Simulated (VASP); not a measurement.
# Si63C64 (a cell with a defect) in VASP: hyperfine couplings with HSE06

Aim: the hyperfine couplings of Si63C64 (a cell with a defect) with HSE06.

Program: VASP 6.6.1. These are calculated values, not measurements. Logs are shortened: lines on timing, memory, paths and dates and some standing lists are left out, and cuts for length are marked.

**1. The structure**

The cell holds a defect, 127 atoms: a = 12.376 Å, b = 12.376 Å, c = 10.130 Å, α = 90.00°, β = 90.00°, γ = 120.00°.

The cell was built by a generator and needn't be a form met in nature.

**2. Hyperfine couplings, HSE06, collinear spin, ferromagnetic start**

File POSCAR:

```
Si63C64
1.0
   12.3760000000      0.0000000000      0.0000000000
   -6.1880000000     10.7179304000      0.0000000000
    0.0000000000      0.0000000000     10.1300000000
Si C
63 64
Direct
    0.0003171000      0.0006342000      0.0008854000
    0.0000029000      0.0000058000      0.4983678000
    0.1664985000      0.0835015000      0.7494913000
    0.0003171000      0.2496829000      0.0008854000
    0.0836052000      0.4154360000      0.2498973000
    0.0000029000      0.2499971000      0.4983679000
[... 119 lines left out ...]
    0.7497114000      0.7497209000      0.6868319000
    0.9163588000      0.8327176000      0.9371053000
```

File INCAR.step1:

```
SYSTEM = Si63C64
ALGO = Normal
EDIFF = 1E-5
ENCUT = 420
GGA = PE
ISIF = 2
ISMEAR = 0
ISPIN = 2
ISYM = 0
LASPH = .True.
LCHARG = .False.
LDMATRIX = .True.
LEFG = .True.
LORBIT = 11
LREAL = .False.
LUSENCCL = .False.
LWAVE = .True.
MAGMOM = 0 0 0 0 0 0 0 0 0 0 0 0 0 0 0 0 0 0 0 0 0 0 0 0 0 0 0 0 0 0 0 0 0 0 0 0 0 0 0 0 0 0 0 0 0 0 0 0 0 0 0 0 0 0 0 0 0 0 0 0 0 0 0 0.75 0.75 0 0 0.75 0 0 0 0 0 0 0 0 0 0 0 0 0 0 0 0.75 0 0 0 0 0 0 0 0 0 0 0 0 0 0 0 0 0 0 0 0 0 0 0 0 0 0 0 0 0 0 0 0 0 0 0 0 0 0 0 0 0 0 0
NELECT = 509
NELM = 80
NGYROMAG = -8.4655 10.7084
NUPDOWN = 3
PREC = Accurate
SIGMA = 0.01
```

File INCAR.step2:

```
SYSTEM = Si63C64
ALGO = Normal
EDIFF = 1E-7
ENCUT = 420
GGA = PE
HFSCREEN = 0.2
ISIF = 2
ISMEAR = 0
ISPIN = 2
ISTART = 1
ISYM = 0
LASPH = .True.
LCHARG = .False.
LDMATRIX = .True.
LEFG = .True.
LHFCALC = .True.
LHYPERFINE = .True.
LORBIT = 11
LREAL = .False.
LUSENCCL = .False.
LWAVE = .False.
MAGMOM = 0 0 0 0 0 0 0 0 0 0 0 0 0 0 0 0 0 0 0 0 0 0 0 0 0 0 0 0 0 0 0 0 0 0 0 0 0 0 0 0 0 0 0 0 0 0 0 0 0 0 0 0 0 0 0 0 0 0 0 0 0 0 0 0.75 0.75 0 0 0.75 0 0 0 0 0 0 0 0 0 0 0 0 0 0 0 0.75 0 0 0 0 0 0 0 0 0 0 0 0 0 0 0 0 0 0 0 0 0 0 0 0 0 0 0 0 0 0 0 0 0 0 0 0 0 0 0 0 0 0 0
NELECT = 509
NELM = 80
NGYROMAG = -8.4655 10.7084
NUPDOWN = 3
PREC = Accurate
PRECFOCK = Fast
SIGMA = 0.01
```

File KPOINTS:

```
k-points
0
Gamma
  1 1 1
  0 0 0
```

Potentials or basis: VASP PAW PBE potentials, release 64 (Si, C).

Started as:

```console
$ cat potpaw_PBE.64/Si/POTCAR potpaw_PBE.64/C/POTCAR > POTCAR
$ cp INCAR.step1 INCAR
$ mpirun -np 1 vasp_std > vasp.out
$ cp INCAR.step2 INCAR
$ mpirun -np 1 vasp_std > vasp.out
```

OUTCAR:

```text
SYSTEM = Si63C64
   EDIFF = 1E-7
   ENCUT = 420
   GGA = PE
   HFSCREEN = 0.2
   ISIF = 2
   ISMEAR = 0
   ISPIN = 2
   ISTART = 1
   ISYM = 0
   LASPH = .True.
   LHFCALC = .True.
   LORBIT = 11
   LREAL = .False.
   NELECT = 509
   NELM = 80
   NUPDOWN = 3
   PREC = Accurate
   PRECFOCK = Fast

 ion  position               nearest neighbor table
   1  0.000  0.001  0.001-  64 1.84  67 1.89 115 1.89 127 1.91   4 3.08  20 3.08  61 3.09  13 3.09
                            16 3.09  48 3.09  60 3.10  12 3.10  51 3.11   3 3.11  63 3.12
   2  0.000  0.000  0.498-  65 1.84  77 1.89 125 1.89  66 1.92  13 3.08  61 3.08  18 3.09  50 3.09
                            14 3.09  62 3.09  22 3.09   6 3.09  51 3.11   3 3.11  63 3.11
   3  0.166  0.084  0.749-  66 1.90  86 1.90  82 1.90  67 1.91   7 3.09  51 3.09  19 3.10  15 3.10
                            18 3.10  23 3.10  63 3.10  16 3.11   2 3.11  22 3.11  20 3.11   1 3.11
   4  0.000  0.250  0.001-  68 1.84  71 1.89 115 1.89 119 1.91   1 3.08  20 3.08  49 3.09   5 3.09
                            48 3.09  24 3.09   8 3.10  52 3.10   7 3.11  51 3.11  55 3.12
   5  0.084  0.415  0.250-  68 1.83  88 1.89  69 1.91  72 1.92  21 3.07   6 3.08  49 3.08   4 3.09
                            24 3.09  26 3.10  25 3.10  53 3.10   8 3.10  10 3.11   9 3.11
   6  0.000  0.250  0.498-  65 1.84  69 1.89 113 1.89  70 1.92  49 3.08   5 3.08  26 3.09  50 3.09
                            54 3.09  10 3.09  22 3.09   2 3.09  51 3.11   7 3.11  55 3.11
   7  0.166  0.333  0.749-  86 1.90  70 1.90  90 1.90  71 1.91   3 3.09  51 3.09  27 3.10  11 3.10
                            26 3.10  23 3.10  55 3.10  24 3.11   6 3.11  22 3.11  20 3.11   4 3.11
   8  1.000  0.500  0.000- 119 1.89  72 1.89  75 1.90 123 1.90  52 3.09  53 3.09  56 3.09  24 3.09
                            28 3.10   9 3.10   4 3.10  12 3.10  55 3.10   5 3.10  11 3.10  59 3.11
   9  0.084  0.667  0.250-  76 1.89  72 1.89  92 1.90  73 1.91  29 3.09  25 3.09  28 3.09  53 3.10
[... 171 lines left out ...]
 126  0.750  0.750  0.687-  43 1.89  47 1.90  62 1.90  63 1.90
 127  0.916  0.833  0.937-  60 1.89  12 1.89  63 1.90   1 1.91

IMPORTANT INFORMATION: All symmetrisations will be switched off!
NOSYMM: (Re-)initialisation of all symmetry stuff for point group C_1.

----------------------------------------------------------------------------------------

                                     Primitive cell

  volume of cell :    1343.6949
[... 1278 lines left out ...]
   2      -0.048       0.740       1.000
   3      -0.007       0.800       1.000
   4      -0.038       0.509       1.000
   5      -0.053       0.318       1.000
   6      -0.048       0.740       1.000
[... 119 lines left out ...]
 126       0.002       0.535       1.000
 127       0.010       0.150       1.000
----------------------------------------------------------------------

 Fermi contact (isotropic) hyperfine coupling parameter (MHz)
 -------------------------------------------------------------
  ion      A_pw      A_1PS     A_1AE     A_1c      A_tot
 -------------------------------------------------------------
   1      -0.050    -0.047     7.127     0.065     7.124
   2      -0.057    -0.053     9.282     0.099     9.278
   3      -0.005    -0.005     0.863     0.009     0.863
   4      -0.050    -0.047     7.128     0.065     7.125
   5      -0.054    -0.051     9.443     0.105     9.439
   6      -0.057    -0.053     9.282     0.099     9.278
[... 119 lines left out ...]
 126       0.037     0.037     0.118    -0.068     0.118
 127       0.749     0.753     4.503    -1.267     4.499
 -------------------------------------------------------------

 Dipolar hyperfine coupling parameters (MHz)
 ---------------------------------------------------------------------
  ion      A_xx      A_yy      A_zz      A_xy      A_xz      A_yz
 ---------------------------------------------------------------------
   1       0.045     0.016    -0.061     0.000     0.000     0.396
   2       0.107    -0.355     0.248    -0.000     0.000    -0.368
   3       0.121     0.190    -0.311     0.059    -0.083     0.048
   4       0.023     0.038    -0.061     0.013     0.343    -0.198
   5       0.253    -0.267     0.014    -0.158     0.045    -0.146
   6      -0.239    -0.009     0.248     0.200    -0.318     0.184
[... 119 lines left out ...]
 126      -0.097    -0.024     0.121     0.101     0.093     0.030
 127      -1.369     0.654     0.715     0.000    -0.000     1.489
 ---------------------------------------------------------------------

 Total hyperfine coupling parameters after diagonalization (MHz)
 (convention: |A_zz| > |A_xx| > |A_yy|)
 ----------------------------------------------------------------------
  ion      A_xx      A_yy      A_zz     asymmetry (A_yy - A_xx)/ A_zz
 ----------------------------------------------------------------------
   1       7.169     6.704     7.499      -0.062
   2       9.385     8.750     9.700      -0.065
   3       0.971     0.531     1.087      -0.406
   4       7.169     6.705     7.500      -0.062
   5       9.475     9.082     9.761      -0.040
   6       9.385     8.749     9.700      -0.065
[... 119 lines left out ...]
 126       0.120    -0.062     0.295      -0.619
 127       3.694     3.129     6.672      -0.085
 ---------------------------------------------------------------------

 Spin-spin contribution to zero-field splitting tensor (MHz)
 ---------------------------------------------------------------
      D_xx      D_yy      D_zz      D_xy      D_xz      D_yz
 ---------------------------------------------------------------
     27.966    26.815   -54.895    -0.798     0.012     0.010
 ---------------------------------------------------------------

 after diagonalization
 ---------------------------------------------
     D_diag          eigenvector (x,y,z)
 ---------------------------------------------
     26.406       0.456     0.890     0.000
     28.375       0.890    -0.456     0.000
    -54.895      -0.000    -0.000     1.000
---------------------------------------------

 total charge

# of ion       s       p       d       tot
------------------------------------------
    1        0.713   0.985   0.000   1.698
    2        0.713   0.986   0.000   1.699
    3        0.714   0.976   0.000   1.690
    4        0.713   0.985   0.000   1.698
    5        0.716   0.985   0.000   1.701
    6        0.713   0.986   0.000   1.699
[... 119 lines left out ...]
  126        0.834   1.711   0.000   2.545
  127        0.838   1.704   0.000   2.542
--------------------------------------------------
tot         98.569 170.682   0.000 269.250

 magnetization (x)

# of ion       s       p       d       tot
------------------------------------------
    1       -0.003  -0.006   0.000  -0.008
    2       -0.003  -0.006   0.000  -0.010
    3       -0.000  -0.001   0.000  -0.001
    4       -0.003  -0.006   0.000  -0.008
    5       -0.003  -0.006   0.000  -0.009
    6       -0.003  -0.006   0.000  -0.010
[... 119 lines left out ...]
  126        0.000   0.001   0.000   0.001
  127        0.002   0.019   0.000   0.021
--------------------------------------------------
tot          0.098   1.438   0.000   1.536
```

OSZICAR.step1:

```text
N       E                     dE             d eps       ncg     rms          rms(c)
DAV:   1     0.147632001672E+04    0.14763E+04   -0.20537E+05  1280   0.121E+03
DAV:   2    -0.879454387835E+03   -0.23558E+04   -0.22481E+04  1592   0.233E+02
DAV:   3    -0.104980673174E+04   -0.17035E+03   -0.16845E+03  1496   0.614E+01
DAV:   4    -0.105453949358E+04   -0.47328E+01   -0.47113E+01  1544   0.109E+01
DAV:   5    -0.105467276911E+04   -0.13328E+00   -0.13311E+00  1520   0.183E+00    0.692E+01
DAV:   6    -0.942253408928E+03    0.11242E+03   -0.39940E+02  1408   0.245E+01    0.306E+01
DAV:   7    -0.939093550572E+03    0.31599E+01   -0.30684E+01  1536   0.728E+00    0.137E+01
DAV:   8    -0.938660512685E+03    0.43304E+00   -0.22486E+00  1456   0.253E+00    0.459E+00
DAV:   9    -0.938684337081E+03   -0.23824E-01   -0.29009E-01  1416   0.120E+00    0.145E+00
DAV:  10    -0.938692746420E+03   -0.84093E-02   -0.43243E-02  1528   0.366E-01    0.550E-01
DAV:  11    -0.938697037646E+03   -0.42912E-02   -0.75496E-03  1416   0.142E-01    0.290E-01
DAV:  12    -0.938698833638E+03   -0.17960E-02   -0.16501E-03  1392   0.822E-02    0.109E-01
DAV:  13    -0.938699003266E+03   -0.16963E-03   -0.34208E-04  1600   0.363E-02    0.535E-02
DAV:  14    -0.938699044645E+03   -0.41379E-04   -0.11045E-04  1456   0.187E-02    0.190E-02
DAV:  15    -0.938699054740E+03   -0.10095E-04   -0.14551E-05   880   0.747E-03    0.747E-03
DAV:  16    -0.938699059803E+03   -0.50631E-05   -0.40472E-06   744   0.387E-03
   1 F= -.93869906E+03 E0= -.93869906E+03  d E =-.276315E-14  mag=     3.0000
```

Run time: 2 h. Hardware: 1 × NVIDIA H100 80GB with 1 thread of AMD EPYC 7R13 (Zen 3), shared host; peak memory 2.1 GiB.

Results:

```yaml
Free_energy: -1091.4228 eV
Largest_force: 0.117 eV/Å
Net_moment: 3.00 μB per cell
Site_moments: Si -0.01, -0.00, +0.00, +0.01; C +0.33, +0.34, +0.02, +0.00, +0.03, -0.00 μB
Valence_electrons_inside_the_program's_atomic_spheres: Si 1.70, 1.69; C 2.49, 2.54, 2.55
```

Forces on the atoms (eV/Å):
```
Si   0.000 -0.038 -0.102
Si   0.000 -0.093  0.070
Si  -0.004  0.002  0.003
Si  -0.033  0.019 -0.102
Si  -0.028  0.090  0.004
Si  -0.081  0.047  0.070
Si   0.000 -0.004  0.003
Si  -0.010 -0.001 -0.018
Si  -0.026 -0.015 -0.021
Si  -0.011  0.002 -0.011
Si  -0.003 -0.002  0.000
Si  -0.005 -0.008 -0.018
Si   0.064 -0.070  0.004
Si  -0.003 -0.010 -0.011
Si  -0.003 -0.001  0.000
Si   0.005 -0.003 -0.024
Si   0.092 -0.021  0.004
Si   0.003 -0.002 -0.010
Si  -0.001  0.004  0.000
Si   0.033  0.019 -0.102
Si   0.028  0.090  0.004
Si   0.081  0.047  0.070
Si  -0.007 -0.004  0.016
Si   0.000  0.006 -0.024
Si   0.000  0.004 -0.003
Si   0.000  0.004 -0.010
Si   0.003 -0.002  0.000
Si  -0.002 -0.001 -0.019
Si   0.004 -0.002 -0.003
Si  -0.006 -0.003 -0.016
Si   0.000  0.000 -0.001
Si   0.000  0.002 -0.019
Si   0.000  0.030 -0.021
Si   0.000  0.006 -0.016
Si   0.001  0.004  0.000
Si   0.004  0.009 -0.018
Si   0.010  0.006 -0.013
Si   0.007  0.008 -0.011
Si   0.000  0.000  0.002
Si   0.009 -0.001 -0.018
Si   0.026 -0.015 -0.021
Si   0.011  0.002 -0.011
Si   0.000  0.000  0.002
Si   0.002 -0.001 -0.019
Si  -0.004 -0.002 -0.003
Si   0.006 -0.003 -0.016
Si   0.003 -0.001  0.000
Si  -0.005 -0.003 -0.024
Si  -0.092 -0.021  0.004
Si  -0.003 -0.002 -0.010
Si   0.004  0.002  0.003
Si  -0.004  0.009 -0.018
Si  -0.010  0.006 -0.013
Si  -0.007  0.008 -0.011
Si   0.007 -0.004  0.016
Si   0.000  0.000 -0.017
Si   0.000 -0.012 -0.013
Si   0.000  0.000 -0.016
Si   0.000  0.000  0.002
Si   0.005 -0.008 -0.018
Si  -0.064 -0.070  0.004
Si   0.003 -0.010 -0.011
Si   0.000  0.009  0.016
C    0.000 -0.054 -0.018
C    0.000  0.000  0.061
C    0.000  0.005 -0.016
C   -0.004  0.003  0.033
C   -0.046  0.028 -0.018
C    0.017 -0.024 -0.001
C    0.004 -0.002 -0.016
C    0.000 -0.005  0.033
C    0.023 -0.015  0.021
C    0.005  0.003  0.004
C    0.005 -0.003  0.008
C    0.006  0.003  0.005
C   -0.001  0.027  0.021
C   -0.012  0.027 -0.001
C    0.000  0.006  0.008
C    0.006  0.004  0.005
C   -0.017  0.010  0.008
C   -0.030 -0.003 -0.001
C    0.001 -0.001  0.013
C    0.000 -0.007  0.005
C    0.046  0.028 -0.018
C   -0.017 -0.024 -0.001
C   -0.004 -0.002 -0.016
C   -0.017 -0.010  0.015
C    0.000 -0.020  0.008
C    0.000  0.000  0.009
C    0.000  0.002  0.013
C   -0.006  0.003  0.005
C   -0.001 -0.001  0.016
C    0.000  0.000  0.009
C    0.002  0.001  0.013
C    0.000  0.000  0.005
C    0.000  0.001  0.016
C    0.000 -0.005  0.004
C    0.000 -0.002  0.013
C    0.000 -0.007  0.005
C   -0.024 -0.012  0.021
C   -0.003 -0.002  0.007
C   -0.005 -0.003  0.008
C    0.000 -0.005  0.001
C   -0.023 -0.015  0.021
C   -0.005  0.003  0.004
C   -0.005 -0.003  0.008
C   -0.004  0.003  0.001
C    0.001 -0.001  0.016
C    0.000  0.000  0.009
C   -0.002  0.001  0.013
C   -0.006  0.004  0.005
C    0.017  0.010  0.008
C    0.030 -0.002 -0.001
C   -0.001 -0.001  0.013
C    0.004  0.003  0.033
C    0.024 -0.012  0.021
C    0.003 -0.002  0.007
C    0.005 -0.003  0.008
C    0.017 -0.010  0.015
C    0.000  0.000  0.013
C    0.000  0.003  0.007
C    0.000  0.000  0.008
C    0.004  0.003  0.001
C    0.001  0.027  0.021
C    0.013  0.027 -0.001
C    0.000  0.006  0.008
C    0.000  0.020  0.015
```

Caveat: the cell carries a net charge on a neutralising background, which shifts energy and pressure; the PAW data sets were made with another functional, which shifts forces and pressure a little; the total moment is fixed, so each spin has its own Fermi level.
